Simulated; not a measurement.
# Vibrational response of TiB

These are results of DFT PBE, scalar-relativistic, plane waves, PAW, not measurements. Cutoff 420 eV, 16×16×16 k-points (Γ-centred), Fermi-Dirac smearing of 0.15 eV. No spin polarisation. Phonons by linear response, acoustic sum rule imposed.

Equilibrium structure at this level:
```yaml
crystal:
  lattice:
    - [1.64092, -4.25150, 0.00000]
    - [1.64092, 4.25150, 0.00000]
    - [0.00000, 0.00000, 3.05461]
  atoms:
    - { symbol: Ti, position: [0.85627, 0.14373, 0.75000] }
    - { symbol: Ti, position: [0.14373, 0.85627, 0.25000] }
    - { symbol: B, position: [0.55770, 0.44230, 0.75000] }
    - { symbol: B, position: [0.44230, 0.55770, 0.25000] }
```

The cell was found from a structure generator's guess, not taken from experiment. In a metal, frequencies depend on the k mesh and the smearing, soft modes most.

Question: Is this structure stable against zone-centre distortions?

Answer: Yes, at Γ: no optical mode is imaginary. Strains and other wave vectors aren't tested by this run.

Question: List the optical modes at Γ (i marks imaginary ones).

Answer:
| frequency (meV) | degeneracy |
| --- | --- |
| 37.5 | 1 |
| 37.9 | 1 |
| 39.3 | 1 |
| 58.4 | 1 |
| 60.2 | 1 |
| 65.9 | 1 |
| 69.2 | 1 |
| 78.3 | 1 |
| 92.2 | 1 |

Cost: the PBE phonon run behind this took 5.8 min of wall time on one thread of Intel Xeon Platinum 8259CL (Skylake/Cascade Lake), with a peak memory of 2.2 GiB. Launch command: `dft run input.yaml --threads 1 --pin off --max-ram 3072MiB --backend cpu --events-out ev --progress --plain --runs-dir out`. The host was shared, so the time is rough. The program was a development build.
